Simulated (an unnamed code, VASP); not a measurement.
## SiGe: VASP beside the unnamed code

File INCAR:

```
SYSTEM = SiGe
ALGO = Fast
DIPOL = 0.5 0.5 0.414
EDIFF = 1E-6
ENCUT = 520
GGA = PE
IDIPOL = 3
ISIF = 2
ISMEAR = 0
IVDW = 12
LASPH = .TRUE.
LCHARG = .FALSE.
LDIPOL = .TRUE.
LREAL = .FALSE.
LWAVE = .FALSE.
NBANDS = 26
NELM = 100
PREC = Accurate
SIGMA = 0.1
```

File KPOINTS:

```
k-points
0
G
  9 9 1
  0 0 0
```

File POSCAR:

```
SiGe
1.0
    3.9205605378      0.0000000000      0.0000000000
   -1.9602802689      3.3953050228      0.0000000000
    0.0000000000      0.0000000000     18.6764415326
Si Ge
2 2
Direct
    0.3333333333      0.6666666667      0.2724405909
    0.5000000000      1.0000000000      0.5877158940
    0.6666666667      0.3333333333      0.2409452567
    0.8333333333      0.6666666667      0.5562205599
```

Input for the unnamed code:

```yaml
crystal:
  lattice:
    - [3.9205605378, 0.0, 0.0]
    - [-1.9602802689, 3.3953050228, 0.0]
    - [0.0, 0.0, 18.6764415326]
  atoms:
    - { symbol: Si, position: [0.3333333333, 0.6666666667, 0.2724405909] }
    - { symbol: Ge, position: [0.6666666667, 0.3333333333, 0.2409452567] }
    - { symbol: Si, position: [0.5, 1.0, 0.587715894] }
    - { symbol: Ge, position: [0.8333333333, 0.6666666667, 0.5562205599] }
basis:
  ecutwfc: 420
kpoints:
  mp_grid: { grid: [9, 9, 1] }
hamiltonian:
  xc: pbe
  dispersion: d3bj
scf:
  occupations: { method: gaussian, width: 0.1 }
output:
  forces: true
  eigenvalues: true
efield:
  axis: 3
  dipole_correction: true
  ramp_width: 0.04
```

Alike in both runs: task single point; functional PBE; dispersion D3(BJ); k mesh 9 × 9 × 1; occupations gaussian, width 0.1 eV; no spin polarisation.

|  | VASP | unnamed code |
| --- | --- | --- |
| version | VASP 6.6.1 | unnamed code |
| potentials or method | VASP PAW PBE potentials, release 64 (Si, Ge_d) | scalar-relativistic, plane waves, PAW |
| plane-wave cutoff (eV) | 520 | 420 |
| valence electrons in the cell | 36 | 36 |

VASP gave:

```
gap on the k mesh at the Fermi level (eV) : 0.08
least direct gap on the mesh (eV)         : 0.08
rms of the force components (eV/Å)        : 0.017
```

**Question.** Estimate the unnamed code's values.

**Answer.** gap on the k mesh at the Fermi level (eV): 0.08; least direct gap on the mesh (eV): 0.08; rms of the force components (eV/Å): 0.018.

The functional is the same, so the differences come from potentials, cutoffs and numerics.

Expect the measured gap to be larger: semilocal functionals such as PBE lack the derivative discontinuity.

Cost of the runs:

- unnamed code: 9.6 s of wall time on 1 thread of an Arm Neoverse V1, started by `dft run input.yaml --threads 1 --pin off --max-ram 3072MiB --backend cpu --events-out ev --progress --plain --runs-dir out`.

Each time is that of a single run on a host shared with other jobs, which can slow it. A time includes anything else that the run computed. The unnamed code was a development build.
